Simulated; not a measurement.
The calculation used DFT PBE, scalar-relativistic, plane waves, PAW. Settings: cutoff 420 eV, Γ-centred meshes spaced at most about 0.3 Å⁻¹, and about 0.25 Å⁻¹ or finer for metals (2π included), Gaussian smearing. No spin polarisation in the final relaxations.

These are static total energies at zero pressure. All come from trial cells, and lower structures may exist.

Question: Which of these relaxed structures of AlH3 is the lowest in energy?
1.

```
CELL_PARAMETERS angstrom
5.27309 0.00000 0.00000
0.00000 5.27309 0.00000
0.00000 0.00000 5.27309
ATOMIC_POSITIONS crystal
Al 0.34625 0.65375 0.15375
Al 0.84625 0.84625 0.84625
Al 0.65375 0.15375 0.34625
Al 0.15375 0.34625 0.65375
H 0.03765 0.75690 0.09802
H 0.53765 0.74310 0.90198
H 0.59802 0.46235 0.24310
H 0.40198 0.96235 0.25690
H 0.25690 0.40198 0.96235
H 0.24310 0.59802 0.46235
H 0.74310 0.90198 0.53765
H 0.75690 0.09802 0.03765
H 0.90198 0.53765 0.74310
H 0.09802 0.03765 0.75690
H 0.46235 0.24310 0.59802
H 0.96235 0.25690 0.40198
```

2.

```
CELL_PARAMETERS angstrom
4.63037 0.00000 0.00000
-2.31519 4.01002 0.00000
0.00000 0.00000 4.46820
ATOMIC_POSITIONS crystal
Al 0.66667 0.33333 0.25000
Al 0.33333 0.66667 0.75000
H 0.50000 0.00000 0.00000
H 0.50000 0.50000 0.00000
H 0.00000 0.50000 0.00000
H 0.50000 0.00000 0.50000
H 0.50000 0.50000 0.50000
H 0.00000 0.50000 0.50000
```

Answer: 1. It has space group P2_13 (No. 198); the next, 2, with space group P6_3/mmc (No. 194), lies 143 meV/atom higher. Counting H atoms around Al (those within 1.25 times the shortest such distance or 1.15 times the sum of covalent radii), the lowest and the next both have Al 6. Even the lowest lies +0.05 eV/atom against the elements.

With hydrogen, zero-point motion can shift such differences by 10 meV/atom or more. Cells relaxed within their symmetry can be saddle points. The part of the Crystallography Open Database at hand lists AlH3 in space groups No. 58, 167; no cell shown has one of them. Some structure types and database cells were kept out of the candidates from the start, so a known form may be missing.

Timing: of two of the runs behind this (PBE cell relaxation; inputs of 8 to 16 atoms), the shorter took 13 s of wall time and the longer 24 s, on one thread of Arm Neoverse V1. Launch command: `dft run input.yaml --threads 1 --pin off --max-ram 2560MiB --backend cpu --events-out ev --progress --plain --runs-dir out`. The hosts were shared with other jobs. The program was a development build.
